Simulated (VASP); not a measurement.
**ZnCdS2: single point with PBE**

The system is ZnCdS2.

```
CELL_PARAMETERS angstrom
1.98358 1.14522 6.80163
-1.98358 1.14522 6.80163
0.00000 -2.29044 6.80163
ATOMIC_POSITIONS crystal
Zn 0.99906 0.99906 0.99906
Cd 0.49723 0.49723 0.49723
S 0.37050 0.37050 0.37050
S 0.88321 0.88321 0.88321
```

The cell was built by a generator and needn't be a form met in nature.

The cell isn't the ideal one: uniaxial_z strain +3.6%.

```
Program                : VASP 6.6.1
Task                   : single point
Functional             : PBE
Potentials or basis    : VASP PAW PBE potentials, release 64 (Zn, Cd, S)
Cutoff                 : 520 eV
k mesh                 : 8 × 8 × 8
Occupations            : fermi-dirac, width 0.02 eV
Spin                   : no spin polarisation
Dipole correction      : no
Further INCAR settings : ALGO = Fast; EDIFF = 1e-06; NBANDS = 26
```

The pressure is -0.4 GPa and the largest force is 0.028 eV/Å. The band gap on the k mesh is 1.15 eV, direct.

Forces on the atoms (eV/Å):
```
Zn   0.000  0.000  0.028
Cd   0.000  0.000 -0.028
S    0.000  0.000  0.013
S    0.000  0.000 -0.012
```

Stress tensor (GPa, compression positive):
```
 0.49  0.00  0.00
 0.00  0.49  0.00
 0.00  0.00 -2.21
```

Levels at points of the mesh, in eV from the valence-band top:
```csv
k point,band 14,band 15,band 16,band 17,band 18,band 19,band 20,band 21,band 22,band 23
"(0.00, 0.00, 0.00)",-0.86,-0.86,-0.35,0.00,0.00,1.15,3.22,5.97,6.38,6.38
"(0.50, 0.00, 0.00)",-3.80,-2.34,-2.20,-1.66,-1.09,3.85,4.45,4.91,5.56,6.98
"(0.50, 0.50, 0.00)",-4.09,-2.13,-1.96,-1.04,-0.72,2.74,3.30,4.09,6.77,6.81
"(0.50, 0.50, 0.50)",-2.82,-0.70,-0.70,-0.20,-0.20,2.69,3.22,5.46,6.63,6.63
```

It took 7.9 min on 1 thread of Intel(R) Xeon(R) Platinum 8259CL CPU @ 2.50GHz (Skylake/Cascade Lake), on a shared host, peak memory 0.5 GiB.

A k mesh can miss the band edges.
